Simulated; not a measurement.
An input:

```yaml
crystal:
  lattice:
    - [3.2912715962, 0.0, 0.0]
    - [0.0, 3.2912715962, 0.0]
    - [0.0, 0.0, 3.2912715962]
  atoms:
    - { symbol: "Y", position: [0.0, 0.0, 0.0], spin: 0.58 }
hamiltonian:
  xc: r2scan
  pseudopotentials:
    kind: paw
    paw:
      "Y": "pseudopotentials/Y.paw"
basis:
  ecutwfc: 500
  fft_grid_basis: typed
kpoints:
  mp_grid: { grid: [16, 16, 16], shift: [0, 0, 0] }
magnetization:
  spin_polarized: true
scf:
  occupations: { method: fermi_dirac, width: 0.05 }
```

and its output:

```
Engine: dft, x86_64-unknown-linux-gnu
Pseudopotentials: kind: paw
Pseudopotential: Y, paw, valence charge 11, recommended cutoff 500 eV (meta_gga) 
Functional definition: r2SCAN
  parameter k0 = 0.174
  parameter k1 = 0.065
  parameter a1 = 4.9479
  exchange = r2scan_x(k0 = k0, k1 = k1, a1 = a1)
  correlation = r2scan_c
Crystal: 1 atoms, lattice volume = 35.653 Å³
Basis set: ecut = 500 eV, 925 PW (Γ), exchange–correlation on 100×100×100 points (64 copies of the dense FFT grid, shifted against one another)
Bands: 10, of which v1, the nominal top of the filled ones, is band 6 counted from 1 (5 counted from 0)
Symmetry: 48 space group operations
Space group: Pm-3m (ITA 221), of the structure as read, at distance tolerance 3.3e-5 Å
Magnetic group: BNS 221.92 (UNI 1594), of the structure as read, at distance tolerance 3.3e-5 Å
k-points: 165 of 4096
Non-local potential: Y, projectors of the file, l = 0: 3, l = 1: 2, l = 2: 2, l = 3: 1
PAW form: soft (Blöchl's): semilocal exchange-correlation on the pseudo side does not see the compensation charge
PAW frozen core: Y, regenerated for the run's functional (the file was generated under x = pbe(κ = 0.804, μ = 0.2195149727645171), c = pbe(β = 0.06672455060314922))
PAW one-centre angular grid: Y, 590 points (default); XC on 160 Gauss nodes
Initial density: superposition of atomic densities (chi_scale 0.1, normalization cell)
Starting moments: Σ|m| = 0.58 μB on 1 of 1 site
Initial wavefunctions: pseudopotential atomic-orbital guess
Functional: x = r2scan, c = r2scan; τ floored in thin density (d = 2e-4 eV/Å³)
iter 1 solved again at ethr=1.18e-3 eV; its pass at ethr=3.10e-3 eV (dr2=1.30e-1 eV) is discarded
SCF iter   1: F=—  HF=-3858.807975 eV  |F-HF|=—  |Δ(HF+E_count)|=         —  Δρ=9.49e-3 (↑9.49e-3 ↓7.19e-3)  dr2=1.40e-1  dr2_τ=9.93e-4  dr2_m=5.58e-3  M=0.555 μB ∫|m|=0.555 μB  β_m=1.00  ethr=1.18e-3  ⟨swp⟩=1.7  Hψ=25982  notcnv=0
Mixer restart at iter 1: flushing history
SCF iter   2: F=—  HF=-3858.903958 eV  |F-HF|=—  |Δ(HF+E_count)|=         —  Δρ=7.11e-3 (↑5.36e-3 ↓7.11e-3)  dr2=8.25e-2  dr2_τ=2.48e-4  dr2_m=2.42e-3  M=0.657 μB ∫|m|=0.658 μB  β_m=1.00  ethr=1.18e-3  ⟨swp⟩=2.1  Hψ=5412  notcnv=0
Mixer restart at iter 2: flushing history
SCF iter   3: F=—  HF=-3858.915291 eV  |F-HF|=—  |Δ(HF+E_count)|=   1.13e-2  Δρ=4.47e-3 (↑3.85e-3 ↓4.47e-3)  dr2=2.06e-2  dr2_τ=3.19e-4  dr2_m=1.98e-3  M=0.771 μB ∫|m|=0.776 μB  β_m=1.00  ethr=7.50e-4  ⟨swp⟩=2.5  Hψ=5888  notcnv=0  κ⁻¹=1.0e0(r=1)
SCF iter   4: F=—  HF=-3858.941790 eV  |F-HF|=—  |Δ(HF+E_count)|=   2.65e-2  Δρ=2.74e-3 (↑2.74e-3 ↓1.87e-3)  dr2=3.09e-3  dr2_τ=5.72e-5  dr2_m=3.22e-4  M=0.920 μB ∫|m|=0.927 μB  β_m=1.00  ethr=1.87e-4  ⟨swp⟩=2.3  Hψ=6688  notcnv=0  κ⁻¹=1.6e-2(r=2)
SCF iter   5: F=—  HF=-3858.948777 eV  |F-HF|=—  |Δ(HF+E_count)|=   6.99e-3  Δρ=1.61e-3 (↑1.61e-3 ↓1.28e-3)  dr2=1.28e-3  dr2_τ=1.15e-5  dr2_m=2.96e-5  M=0.932 μB ∫|m|=0.937 μB  β_m=1.00  ethr=2.81e-5  ⟨swp⟩=2.1  Hψ=6135  notcnv=0  κ⁻¹=2.8e-3(r=3)
SCF iter   6: F=—  HF=-3858.951680 eV  |F-HF|=—  |Δ(HF+E_count)|=   2.90e-3  Δρ=8.44e-4 (↑5.02e-4 ↓8.44e-4)  dr2=2.38e-4  dr2_τ=6.58e-6  dr2_m=9.36e-5  M=0.942 μB ∫|m|=0.949 μB  β_m=1.00  ethr=1.17e-5  ⟨swp⟩=2.0  Hψ=6471  notcnv=0  κ⁻¹=8.3e-4(r=4)
SCF iter   7: F=—  HF=-3858.952144 eV  |F-HF|=—  |Δ(HF+E_count)|=   4.64e-4  Δρ=5.44e-4 (↑5.44e-4 ↓4.45e-4)  dr2=2.40e-5  dr2_τ=7.48e-6  dr2_m=7.13e-5  M=0.927 μB ∫|m|=0.933 μB  β_m=1.00  ethr=2.16e-6  ⟨swp⟩=2.0  Hψ=6113  notcnv=0  κ⁻¹=5.7e-4(r=5)
SCF iter   8: F=—  HF=-3858.952401 eV  |F-HF|=—  |Δ(HF+E_count)|=   2.58e-4  Δρ=2.51e-4 (↑2.51e-4 ↓2.31e-4)  dr2=6.80e-6  dr2_τ=1.69e-6  dr2_m=1.65e-5  M=0.931 μB ∫|m|=0.936 μB  β_m=1.00  ethr=2.18e-7  ⟨swp⟩=2.5  Hψ=5220  notcnv=0  κ⁻¹=5.3e-5(r=6)
SCF iter   9: F=—  HF=-3858.952478 eV  |F-HF|=—  |Δ(HF+E_count)|=   7.65e-5  Δρ=6.18e-5 (↑6.18e-5 ↓4.52e-5)  dr2=1.11e-6  dr2_τ=4.21e-8  dr2_m=4.57e-7  M=0.934 μB ∫|m|=0.939 μB  β_m=1.00  ethr=6.18e-8  ⟨swp⟩=2.0  Hψ=5242  notcnv=0  κ⁻¹=3.6e-6(r=7)
SCF iter  10: F=—  HF=-3858.952484 eV  |F-HF|=—  |Δ(HF+E_count)|=   5.60e-6  Δρ=3.13e-5 (↑3.13e-5 ↓2.72e-5)  dr2=1.56e-7  dr2_τ=2.44e-8  dr2_m=2.07e-7  M=0.934 μB ∫|m|=0.939 μB  β_m=1.00  ethr=1.01e-8  ⟨swp⟩=2.0  Hψ=5013  notcnv=0  κ⁻¹=1.3e-6(r=8)
SCF iter  11: F=—  HF=-3858.952485 eV  |F-HF|=—  |Δ(HF+E_count)|=   1.72e-6  Δρ=5.73e-6 (↑5.20e-6 ↓5.73e-6)  dr2=2.16e-8  dr2_τ=6.15e-10  dr2_m=1.99e-9  M=0.935 μB ∫|m|=0.940 μB  β_m=1.00  ethr=1.42e-9  ⟨swp⟩=2.4  Hψ=5498  notcnv=0  κ⁻¹=3.5e-7(r=8)
SCF iter  12: F=—  HF=-3858.952485 eV  |F-HF|=—  |Δ(HF+E_count)|=   4.40e-9  Δρ=3.61e-6 (↑3.61e-6 ↓3.21e-6)  dr2=3.16e-9  dr2_τ=3.71e-10  dr2_m=1.68e-9  M=0.935 μB ∫|m|=0.940 μB  β_m=1.00  ethr=1.96e-10  ⟨swp⟩=1.0  Hψ=9669  notcnv=0  κ⁻¹=5.9e-7(r=8)
SCF iter  13: F=-3858.952485 eV  HF=-3858.952485 eV  |F-HF|=5.83e-10  |Δ(HF+E_count)|=   9.72e-9  Δρ=7.93e-7 (↑7.87e-7 ↓7.93e-7)  dr2=1.57e-10  dr2_τ=1.55e-11  dr2_m=5.51e-11  M=0.935 μB ∫|m|=0.940 μB  ethr=2.87e-11  ⟨swp⟩=2.7  Hψ=6842  notcnv=0
SCF 1 converged in 13 iterations: F = -3858.952485 eV  dr2 = 1.57e-10
this state was not tested for a lower state beside it, because the mixer in use, unlike msr1, does not test its closes by its own steps (another_mixer; see scf.mixing.algorithm and scf.lower_state_search)
SCF converged after 13 iterations
Magnetization: 0.9345 μB (5.9673 up, 5.0327 down)
Absolute magnetization: 0.9396 μB (∫|ρ↑−ρ↓|, with the PAW one-centre terms)
Spin contamination: 0.0065 ħ² per cell (⟨S²⟩ above its minimum at these occupations)
Per-site moments (μB) at R_I (Å): [(0.5937413816546644, 1.3576495334325)]
Free energy (F): -3858.952485 eV
Harris-Foulkes:  -3858.952485 eV  (|F-HF|=5.83e-10)
Internal energy: -3858.943928 eV  (E = F + TS)
E sigma→0 (E₀):  -3858.948207 eV
Entropy (-TS):   -0.008557 eV (-8.557 meV/atom)
Fermi energy:    8.417392 eV
--- Per-component energies (eV) ---
  E_band       = -142.179674
  E_kinetic    = 304.864786
  E_local      = -669.199975  (includes V_loc(G=0)·N_el)
  E_nonlocal   = 50.292910
  E_hartree    = 215.348093
  E_xc         = -167.275650
  E_vxc        = -221.394445  (∫ρ·V_xc dr)
  E_paw        = -2841.805638  (= ΣΔE_a)
  E_vpaw       = -49.794650  (= ΣTr[D̂ρ^β])
  E_aug_tail   = 0.000003  (compensation charges beyond the density's cutoff)
  E_vtau       = 12.355476  (kinetic-family band-sum trace: ∫τ·v_τ [+ j·A + Jᵃ·Aᵃ] dr)
  E_ewald      = -751.014505
  E_core_change = -0.153953  (= ΣΔE_core)
  E_smearing   = -0.008557  (= −TS)
  E_closure    = 0.000000  (closes the sum)
  Σ components = -3858.952485   (vs F -3858.952485, Δ=0.00e0)
```

Timing: a run of the calculation behind this needed 4.4 s on 2 threads of AMD EPYC 9R45 (Zen 5), with a peak memory of 0.5 GiB. The command was `dft run input.yaml --threads 2 --pin off --max-ram 6144MiB --backend cpu --events-out ev --progress --plain --runs-dir out`. The host was shared with other jobs. The program was a development build.
